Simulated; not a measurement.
**Two states of MnBiO$_{3}$**

```yaml
crystal:
  lattice:
    - [4.02879, 0.00000, 0.00000]
    - [0.00000, 4.02879, 0.00000]
    - [0.00000, 0.00000, 8.05758]
  atoms:
    - { symbol: Mn, position: [0.00000, 0.00000, 0.00000] }
    - { symbol: Mn, position: [0.00000, 0.00000, 0.50000] }
    - { symbol: O, position: [0.50000, 0.00000, 0.00000] }
    - { symbol: O, position: [0.50000, 0.00000, 0.50000] }
    - { symbol: O, position: [0.00000, 0.50000, 0.00000] }
    - { symbol: O, position: [0.00000, 0.50000, 0.50000] }
    - { symbol: O, position: [0.00000, 0.00000, 0.25000] }
    - { symbol: O, position: [0.00000, 0.00000, 0.75000] }
    - { symbol: Bi, position: [0.50000, 0.50000, 0.25000] }
    - { symbol: Bi, position: [0.50000, 0.50000, 0.75000] }
```

The numbers come from plane-wave PAW DFT: r2SCAN, with U_eff = 2.95 eV on Mn d (all-electron-ortho-atomic projectors), 500 eV, 6×6×3 Γ-centred k points, gaussian occupations (width 0.0164 eV). Nothing was relaxed.

State A: Mn1 up, Mn2 down (collinear spin). State B: Mn1 up, Mn2 up (collinear spin).

Which state is lower, and how do they differ?

State B is lower by 28.0 meV an atom at zero smearing.

| state | free energy (meV/atom) | largest moment in a small sphere (μB) | net moment (μB/cell) | gap on mesh (eV) | pressure (GPa) | largest force (eV/Å) |
| --- | --- | --- | --- | --- | --- | --- |
| A | 28.0 | 3.61 | 0.04 | metal | -14.6 | 0.15 |
| B | 0.0 | 3.62 | 7.95 | metal | -14.5 | 0.00 |

Origin: a known structure type with other elements, at an estimated volume, so it need not be a known compound. Caveats: another magnetic order, which this cell may not hold, can open a gap; atoms or cell far from equilibrium.

Timing: of two timed runs behind this (inputs of 10 atoms), the shorter needed 88 s of wall time and the longer 5.5 min, on 2 threads of Arm Neoverse V1. Launch command: `dft run input.yaml --threads 2 --pin off --max-ram 5120MiB --backend cpu --events-out ev --progress --plain --runs-dir out`. The hosts were shared, so the times are rough. The program was a development build.
